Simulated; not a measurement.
# C started on an O site in bixbyite In2O3, 80 atoms, charge 0

These are results of an electronic-structure code, DFT, PBEsol, PAW, plane waves, not measurements.

Command:

```sh
dft run in.yaml --threads 8 --pin off --max-ram 118750MiB --runs-dir r --events-out ev --progress --plain --backend cuda --devices 0, --max-vram 170GiB
```

The input less its lattice and atoms:

```yaml
crystal:
  symmetry: { detect: false }
kpoints:
  mp_grid: { grid: [1, 1, 1], shift: [0.25, 0.25, 0.25] }
hamiltonian:
  xc: pbesol
scf:
  occupations: { method: fermi_dirac, width: 0.01 }
relax:
  f_tol: 0.03
  max_steps: 80
  escape_saddle: false
  adjacent_minimum: "off"
output:
  forces: true
  eigenvalues: true
  populations: true
```

Start:

```
In O C
1.0
    10.16144    0.00000    0.00000
     0.00000   10.16144    0.00000
     0.00000    0.00000   10.16144
In O C
32 47 1
Direct
  0.25050 0.24992 0.24642
  0.46446 0.00187 0.25315
  0.03406 0.00170 0.74844
  0.25319 0.46335 0.00190
  0.74819 0.03600 0.99993
  0.00193 0.25062 0.46675
  0.00001 0.74795 0.03482
  0.03643 0.50046 0.24986
  0.25078 0.03383 0.50130
  0.50128 0.24958 0.03411
  0.53395 0.49844 0.24953
  0.75002 0.53204 0.99882
  0.24953 0.96484 0.99865
  0.49818 0.24732 0.53426
  0.53196 0.99953 0.75088
  0.96626 0.99603 0.24836
  0.75162 0.24745 0.24934
  0.74935 0.46465 0.49642
  0.25345 0.53164 0.50426
  0.99981 0.74804 0.53429
  0.99775 0.24916 0.96558
  0.24609 0.74867 0.25159
  0.49969 0.75018 0.46652
  0.25199 0.24765 0.75002
  0.46442 0.49905 0.74986
  0.74770 0.75052 0.74618
  0.24931 0.75538 0.74865
  0.74796 0.75070 0.24974
  0.75027 0.24854 0.74726
  0.96739 0.49815 0.75229
  0.75023 0.96603 0.49872
  0.49866 0.75011 0.96249
  0.38882 0.15163 0.38130
  0.11131 0.15576 0.61945
  0.38006 0.38616 0.15582
  0.38208 0.61173 0.34275
  0.61944 0.11002 0.15540
  0.15302 0.38179 0.38974
  0.34432 0.38028 0.61431
  0.15496 0.61876 0.10881
  0.11328 0.34533 0.11922
  0.11606 0.10720 0.34517
  0.34893 0.11642 0.11086
  0.61139 0.65654 0.11652
  0.39375 0.84460 0.11510
  0.84332 0.88167 0.10566
  0.65407 0.38429 0.10746
  0.88173 0.11065 0.84107
  0.65453 0.12193 0.61010
  0.84147 0.11413 0.38983
  0.37781 0.10813 0.65531
  0.88557 0.34799 0.61457
  0.88924 0.15478 0.11733
  0.88011 0.39122 0.34144
  0.88561 0.61117 0.15398
  0.10804 0.84598 0.88781
  0.11882 0.61173 0.65209
  0.11950 0.39085 0.84867
  0.11039 0.65496 0.38475
  0.61804 0.88860 0.34784
  0.11724 0.89394 0.15806
  0.34340 0.88206 0.38806
  0.15797 0.88244 0.61104
  0.34539 0.61443 0.89087
  0.38688 0.34679 0.88276
  0.60889 0.15197 0.88654
  0.15241 0.11711 0.89142
  0.88869 0.65827 0.88215
  0.88336 0.88918 0.65351
  0.65898 0.88045 0.89204
  0.61133 0.84555 0.61833
  0.38596 0.65309 0.61744
  0.89282 0.84429 0.37898
  0.61727 0.61218 0.84572
  0.61713 0.39031 0.65384
  0.38366 0.88984 0.84334
  0.84804 0.61786 0.60930
  0.65598 0.61552 0.39256
  0.84185 0.38339 0.89187
  0.61537 0.35163 0.37960
```

Steps:

```tsv
step	energy less the first (eV)	largest force component (eV/Å)
start	0.000	1.628
1	-0.767	0.534
2	-1.003	0.384
3	-1.064	0.207
4	-1.088	0.110
5	-1.112	0.133
6	-1.175	0.338
7	-1.330	0.534
8	-1.606	0.496
9	-1.610	1.157
10	-1.628	0.620
11	-1.701	0.069
12	-1.705	0.049
13	-1.705	0.032
14	-1.705	0.015
```

End:

```
In O C
1.0
    10.16144    0.00000    0.00000
     0.00000   10.16144    0.00000
     0.00000    0.00000   10.16144
In O C
32 47 1
Direct
  0.24996 0.25529 0.24143
  0.46987 0.99805 0.24099
  0.03353 0.99936 0.75244
  0.24527 0.47017 0.99629
  0.75235 0.03026 0.99879
  0.00146 0.25114 0.46613
  0.99828 0.74977 0.03616
  0.02915 0.50004 0.25247
  0.24531 0.03110 0.50393
  0.49898 0.24954 0.02931
  0.52635 0.48779 0.25424
  0.74707 0.53111 0.00242
  0.24899 0.96590 0.99831
  0.51130 0.25846 0.55522
  0.53593 0.99898 0.74964
  0.96744 0.99953 0.25186
  0.73609 0.23998 0.25619
  0.75819 0.47114 0.50820
  0.25168 0.53493 0.49949
  0.00069 0.74988 0.53541
  0.99812 0.24894 0.97104
  0.24821 0.75202 0.25011
  0.50120 0.75045 0.46525
  0.24886 0.25139 0.74973
  0.46570 0.50426 0.75248
  0.75063 0.75052 0.75299
  0.25080 0.75055 0.75084
  0.74812 0.74508 0.25177
  0.75571 0.25028 0.75509
  0.96886 0.50186 0.75472
  0.75222 0.96499 0.50151
  0.50101 0.74934 0.96935
  0.43642 0.19442 0.33357
  0.10989 0.15354 0.61876
  0.37338 0.39503 0.13996
  0.38032 0.61774 0.34523
  0.61606 0.09741 0.13852
  0.15383 0.38323 0.38911
  0.34446 0.38578 0.61467
  0.15088 0.61942 0.11124
  0.10279 0.34827 0.11969
  0.13065 0.11247 0.34595
  0.34203 0.11753 0.10467
  0.60568 0.64996 0.12362
  0.38715 0.84414 0.11630
  0.84581 0.87923 0.11225
  0.65338 0.37697 0.10143
  0.88422 0.10852 0.85013
  0.66300 0.11541 0.61820
  0.85577 0.11299 0.39472
  0.38494 0.11188 0.64162
  0.89568 0.34650 0.62146
  0.88721 0.15334 0.12401
  0.87316 0.38861 0.35065
  0.87953 0.60776 0.15634
  0.10960 0.84488 0.88336
  0.11983 0.60996 0.65568
  0.11789 0.38916 0.84744
  0.10960 0.65509 0.38317
  0.61889 0.88741 0.34559
  0.11768 0.89195 0.15585
  0.34936 0.89628 0.38743
  0.15420 0.88080 0.61149
  0.34487 0.62087 0.89052
  0.39081 0.34509 0.87625
  0.60936 0.15496 0.87706
  0.15405 0.11872 0.88866
  0.88892 0.65393 0.88542
  0.88345 0.88975 0.65697
  0.65426 0.88044 0.89072
  0.61166 0.84451 0.61739
  0.39077 0.65732 0.61754
  0.88944 0.84188 0.38311
  0.61737 0.61204 0.84826
  0.62858 0.40055 0.66227
  0.38249 0.89250 0.84364
  0.84948 0.62103 0.61511
  0.65317 0.60820 0.39466
  0.84932 0.38249 0.89193
  0.54605 0.29196 0.35485
```

The run converged.

Time: 13 s of wall time on one NVIDIA GB200 with 8 processor threads, on a host shared with other runs; peak host memory 1.9 GiB.

**Question.** How much energy did the relaxation gain, and which atom moved most?

**Answer.** 1.71 eV in 14 steps, from a start with small random displacements; atom 80 (C) moved 0.96 Å, the median atom 0.07 Å (drift of the whole cell removed).

The run had no spin, and a state with a moment may lie lower. The one k point has no symmetry partners, which can distort the end along one axis.
